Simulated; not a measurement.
# YbMn2Ge2 (ThCr2Si2 type): equation of state

The task here is to estimate one member of a computed series from the others.

Program: an electronic-structure code. Level of theory: DFT PBE+U (U_eff = 6 eV on Yb 4f), scalar-relativistic, plane waves, PAW. These are calculated values, not measurements.

1 further run of the same task is left out (it didn't finish). Runs told in other sessions of the task aren't counted.

**Starting point**

Symmetry: I4/mmm, No. 139, tetragonal system. Conventional cell: a = 3.983 Å, b = 3.983 Å, c = 10.969 Å, α = 90.00°, β = 90.00°, γ = 90.00°. Yb (site symmetry 4/mmm) has 8 Ge at 3.12 Å and 8 Mn at 3.39 Å in its first shell of neighbours. Mn (site symmetry -4m2) has 4 Ge at 2.43 Å in its first shell of neighbours. Around Ge (site symmetry 4mm) lie 4 Mn at 2.43 Å and 1 Ge at 2.69 Å and 4 Yb at 3.12 Å.

Coordinates:

```
Yb Mn Ge
1.0
    -1.99131    1.99131    5.48426
     1.99131   -1.99131    5.48426
     1.99131    1.99131   -5.48426
Yb Mn Ge
1 2 2
Cartesian
  0.0000 0.0000 0.0000
  0.0000 1.9913 2.7421
  1.9913 0.0000 2.7421
  0.0000 0.0000 4.1374
  0.0000 0.0000 6.8311
```

This cell comes from an earlier session at PBE+U (U_eff = 6 eV on Yb 4f): 17.397 Å³/atom at -0.08 GPa, on a 8×8×8 mesh.

Volume factors to run: 0.980, 1.020, 0.960, 1.040, 1.070, 1.100, 0.945.

Set-up of the first run:

input.yaml reads:

```yaml
crystal:
  lattice:
    - [-1.9779438299, 1.9779438299, 5.4474491825]
    - [1.9779438299, -1.9779438299, 5.4474491825]
    - [1.9779438299, 1.9779438299, -5.4474491825]
  atoms:
    - { symbol: Yb, position: [0.0, 0.0, 0.0] }
    - { symbol: Mn, position: [0.75, 0.25, 0.5], spin: 2.45 }
    - { symbol: Mn, position: [0.25, 0.75, 0.5], spin: 2.45 }
    - { symbol: Ge, position: [0.377208136, 0.377208136, 0.0] }
    - { symbol: Ge, position: [0.622791864, 0.622791864, 0.0] }
basis:
  ecutwfc: 420
  ecutrho_ratio: 4
kpoints:
  mp_grid: { grid: [8, 8, 8] }
hamiltonian:
  xc: pbe
  hubbard:
    sites:
      - { species: Yb, l: f, u_eff: 6.0, starting_ns: start.occupation_matrices }
    ns_hold: { iters: 6 }
scf:
  occupations: { method: gaussian, width: 0.05 }
  lower_state_search: "off"
output:
  forces: true
  stress: true
  eigenvalues: true
  populations: true
magnetization:
  spin_polarized: true
relax:
  f_tol: 0.01
  max_steps: 40
  cell: { stress_tol: 0.1, fix: [volume] }
```

start.occupation_matrices holds the open shells' occupation matrices from the neighbouring geometry.

Started as:

```console
$ dft run input.yaml --threads 4 --pin off --max-ram 7168MiB --backend cpu --events-out ev --progress --plain --runs-dir out
```

Steps of the session up to this table: Scaling the volume by 0.980; Volume × 1.020; Scaling the volume by 0.960; At 1.040 of the relaxed volume; Volume × 1.070; Volume × 1.100; Scaling the volume by 0.945.

One table of the session follows, with a row left open; its other results are not shown here.

It belongs to the step «The fit». 

```
volume (Å³/atom)  energy (meV/atom)  pressure (GPa)  moment of atom 2 (μB)
          16.441              15.35            5.41                   2.11
          16.702                  ?               ?                      ?
          17.049               1.86            1.75                   2.19
          17.397               0.00           -0.08                   2.23
          17.745               1.98           -1.71                   2.25
          18.093               7.31           -3.11                   2.28
          18.615              20.45           -4.85                   2.34
          19.137              38.51           -6.10                   2.42
```

Q: Estimate the row for volume (Å³/atom) = 16.702 from the others.

Worked estimate for «energy (meV/atom)». A straight line through the neighbours (16.441, 15.35) and (17.049, 1.86) gives 15.35 + (1.86 − 15.35) × (16.702 − 16.441) / (17.049 − 16.441) = 9.56; a parabola fitted to 3 rows on both sides gives 7.96.

The run gave: energy (meV/atom): 7.83; pressure (GPa): 3.75; moment of atom 2 (μB): 2.15. In «energy (meV/atom)» the line misses by +1.73 and the parabola by +0.13.

Caveats from the session: Warnings in the runs' records: filled band counts differ across k points, stability check not made.

Timing: 8 of the runs behind this (inputs of 5 atoms) took 56 to 66 s of wall time each (median 60 s), on 4 threads of Arm Neoverse V2. The hosts were shared, and the program was a development build.
